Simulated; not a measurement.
Zr started on a Li site next to Zr started on a Li site in rocksalt LiCl, 64 atoms, charge 0

All numbers below come from an electronic-structure code, DFT, PBEsol, PAW, plane waves.

Command:

```sh
dft run in.yaml --threads 8 --pin off --max-ram 13300MiB --runs-dir r --events-out ev --progress --plain
```

The input less its lattice and atoms:

```yaml
crystal:
  symmetry: { detect: false }
kpoints:
  mp_grid: { grid: [1, 1, 1], shift: [0.25, 0.25, 0.25] }
hamiltonian:
  xc: pbesol
scf:
  occupations: { method: fermi_dirac, width: 0.01 }
relax:
  f_tol: 0.03
  max_steps: 80
  escape_saddle: false
  adjacent_minimum: "off"
output:
  forces: true
  eigenvalues: true
  populations: true
```

Start:

```
Cl Li Zr
1.0
    10.13271    0.00000    0.00000
     0.00000   10.13271    0.00000
     0.00000    0.00000   10.13271
Cl Li Zr
32 30 2
Direct
  0.25257 0.99814 0.00024
  0.24948 0.00333 0.50342
  0.24817 0.50090 0.99791
  0.25275 0.50020 0.50027
  0.74945 0.00059 0.00178
  0.75394 0.99982 0.50009
  0.75009 0.50136 0.99886
  0.75201 0.50149 0.50168
  0.99847 0.25015 0.00383
  0.99896 0.25239 0.50221
  0.99902 0.75140 0.00190
  0.99992 0.75131 0.49980
  0.49909 0.25296 0.99957
  0.50267 0.25138 0.50072
  0.50154 0.74775 0.00036
  0.49934 0.75126 0.50197
  0.99732 0.00336 0.24946
  0.99712 0.00349 0.74825
  0.99865 0.49755 0.25194
  0.00168 0.50360 0.75521
  0.49772 0.99848 0.25005
  0.49996 0.00013 0.75215
  0.49817 0.50012 0.25148
  0.50023 0.50352 0.74847
  0.25126 0.24977 0.24663
  0.25295 0.25161 0.74607
  0.25198 0.75162 0.25040
  0.25024 0.75639 0.75052
  0.74989 0.24841 0.25100
  0.74986 0.24600 0.74603
  0.75170 0.74524 0.25015
  0.74816 0.74863 0.74941
  0.99996 0.00162 0.99843
  0.99686 0.00171 0.50328
  0.00002 0.50004 0.00330
  0.99872 0.49984 0.49929
  0.50046 0.00034 0.99877
  0.50077 0.99983 0.50226
  0.49974 0.49876 0.00074
  0.25192 0.24896 0.99992
  0.24588 0.74741 0.99868
  0.24828 0.74993 0.50142
  0.74926 0.24781 0.00167
  0.75277 0.24927 0.50552
  0.74911 0.75036 0.00024
  0.74717 0.74942 0.49914
  0.25071 0.99540 0.25101
  0.25132 0.99617 0.75154
  0.25436 0.49665 0.25019
  0.25262 0.50131 0.74669
  0.75124 0.99981 0.25032
  0.75303 0.99647 0.74907
  0.75182 0.50186 0.24975
  0.74667 0.49700 0.75256
  0.00080 0.24987 0.25064
  0.00074 0.24989 0.74993
  0.99611 0.74874 0.24999
  0.99958 0.74910 0.75052
  0.50010 0.25292 0.24564
  0.50269 0.24928 0.75064
  0.50100 0.74969 0.24840
  0.49985 0.75136 0.75286
  0.49794 0.50095 0.50243
  0.24868 0.25154 0.49763
```

Steps:

| step | energy less the first (eV) | largest force component (eV/Å) |
| --- | --- | --- |
| start | 0.000 | 2.498 |
| 1 | -1.478 | 1.289 |
| 2 | -1.808 | 0.850 |
| 3 | -1.894 | 0.079 |
| 4 | -1.912 | 0.058 |
| 5 | -1.925 | 0.040 |
| 6 | -1.926 | 0.008 |

A structure on the way, about -1.89 eV from the start:

```xyz
64
Lattice="10.1327 0.0000 0.0000 0.0000 10.1327 0.0000 0.0000 0.0000 10.1327" Properties=species:S:1:pos:R:3 pbc="T T T"
Cl    2.5379   10.1295   10.1311
Cl    2.5388    0.0369    5.0777
Cl    2.5206    5.0892    0.0038
Cl    2.3623    5.2400    5.0755
Cl    7.5963    0.0008    0.0106
Cl    7.6251   10.1089    5.0669
Cl    7.6103    5.0667   10.1282
Cl    7.5695    5.0621    5.0741
Cl   10.1266    2.5303    0.0001
Cl    0.0232    2.5542    5.0757
Cl   10.1261    7.6138    0.0090
Cl   10.1118    7.6243    5.0675
Cl    5.0854    2.5339    0.0011
Cl    5.2279    2.3720    5.0704
Cl    5.0743    7.6006    0.0007
Cl    5.0518    7.5789    5.0698
Cl    0.0071    0.0181    2.5467
Cl   10.1271    0.0050    7.6057
Cl   10.1299    5.0638    2.5243
Cl   10.1290    5.0646    7.6078
Cl    5.0718   10.1291    2.5311
Cl    5.0703   10.1272    7.6093
Cl    5.0915    5.0968    2.4397
Cl    5.0839    5.0957    7.6902
Cl    2.5239    2.5125    2.4452
Cl    2.5143    2.5000    7.7022
Cl    2.5355    7.6147    2.5327
Cl    2.5334    7.6135    7.6064
Cl    7.5997    2.5496    2.5371
Cl    7.5975    2.5399    7.6003
Cl    7.5982    7.5937    2.5434
Cl    7.5972    7.6094    7.5990
Li    0.0019    0.0118    0.0054
Li   10.1146    0.0023    5.0904
Li    0.0067    5.0633    0.0005
Li   10.0832    5.0736    5.0530
Li    5.0660   10.1319   10.1275
Li    5.0712   10.0959    5.0739
Li    5.0651    5.0600    0.0035
Li    2.5498    2.5339    0.0107
Li    2.5091    7.5882   10.1321
Li    2.5086    7.6344    5.0689
Li    7.6071    2.5213    0.0214
Li    7.6442    2.5219    5.1024
Li    7.5916    7.5997    0.0013
Li    7.5811    7.5935    5.0688
Li    2.5532   10.0958    2.5242
Li    2.5495   10.0874    7.6212
Li    2.5872    5.0276    2.5724
Li    2.5587    5.0308    7.5616
Li    7.6173    0.0222    2.5356
Li    7.6191   10.1225    7.6000
Li    7.6256    5.0824    2.5179
Li    7.5927    5.0610    7.6281
Li   10.1283    2.5377    2.5156
Li   10.1277    2.5307    7.6107
Li   10.1128    7.5999    2.5340
Li   10.1296    7.5726    7.6018
Li    5.0537    2.5720    2.5387
Li    5.0540    2.5403    7.5817
Li    5.0572    7.6193    2.5062
Li    5.0673    7.6147    7.6287
Zr    4.8337    4.8436    5.0629
Zr    2.7572    2.7683    5.0776
```

End:

```xyz
64
Lattice="10.1327 0.0000 0.0000 0.0000 10.1327 0.0000 0.0000 0.0000 10.1327" Properties=species:S:1:pos:R:3 pbc="T T T"
Cl    2.5289   10.1184    0.0056
Cl    2.5510    0.0374    5.0733
Cl    2.5287    5.0727    0.0045
Cl    2.3592    5.2420    5.0700
Cl    7.6030   10.1307    0.0034
Cl    7.6189   10.1149    5.0701
Cl    7.6154    5.0718    0.0028
Cl    7.5632    5.0501    5.0669
Cl   10.1182    2.5298    0.0050
Cl    0.0372    2.5506    5.0732
Cl   10.1313    7.6027    0.0042
Cl   10.1150    7.6191    5.0704
Cl    5.0726    2.5280    0.0049
Cl    5.2408    2.3601    5.0692
Cl    5.0719    7.6153    0.0027
Cl    5.0505    7.5635    5.0669
Cl   10.1323   10.1316    2.5461
Cl   10.1298   10.1300    7.5970
Cl   10.1272    5.0672    2.5359
Cl   10.1230    5.0619    7.6065
Cl    5.0669   10.1276    2.5358
Cl    5.0616   10.1238    7.6062
Cl    5.1171    5.1163    2.4412
Cl    5.1124    5.1116    7.6906
Cl    2.4893    2.4900    2.4508
Cl    2.4834    2.4829    7.6998
Cl    2.5393    7.6103    2.5345
Cl    2.5340    7.6060    7.6050
Cl    7.6106    2.5390    2.5335
Cl    7.6050    2.5346    7.6044
Cl    7.6037    7.6039    2.5431
Cl    7.6014    7.6018    7.5941
Li   10.1322   10.1322    0.0041
Li   10.1165   10.1166    5.0712
Li    0.0171    5.0691    0.0035
Li   10.0566    5.0699    5.0722
Li    5.0687    0.0169    0.0038
Li    5.0695   10.0567    5.0724
Li    5.0482    5.0496    0.0035
Li    2.5519    2.5532    0.0043
Li    2.5335    7.5848    0.0042
Li    2.5315    7.6781    5.0685
Li    7.5845    2.5332    0.0033
Li    7.6764    2.5323    5.0680
Li    7.6018    7.6013    0.0035
Li    7.6183    7.6183    5.0687
Li    2.5371   10.1016    2.4985
Li    2.5355   10.0989    7.6456
Li    2.5955    5.0116    2.6264
Li    2.5905    5.0041    7.5132
Li    7.5978    0.0043    2.5296
Li    7.5948    0.0034    7.6114
Li    7.6348    5.0641    2.4951
Li    7.6347    5.0644    7.6413
Li   10.1000    2.5375    2.4987
Li   10.0979    2.5369    7.6450
Li    0.0061    7.5981    2.5292
Li    0.0036    7.5966    7.6111
Li    5.0123    2.5945    2.6241
Li    5.0052    2.5901    7.5146
Li    5.0647    7.6347    2.4958
Li    5.0632    7.6338    7.6411
Zr    4.8358    4.8366    5.0634
Zr    2.7643    2.7652    5.0779
```

The run converged.

Time: 33 s of wall time on 8 threads of a Platinum 8488C processor, on a host shared with other runs; peak host memory 1.8 GiB.

Problem. How much energy did the relaxation gain, and which atom moved most?

Solution. 1.93 eV in 6 steps, from a start with small random displacements; atom 64 (Zr) moved 0.33 Å, the median atom 0.05 Å (drift of the whole cell removed).

The run had no spin, and a state with a moment may lie lower. The one k point has no symmetry partners, which can distort the end along one axis.

Hardware used: 8 threads of Intel Xeon Platinum 8488C. The machine was shared, and the program was a development build.
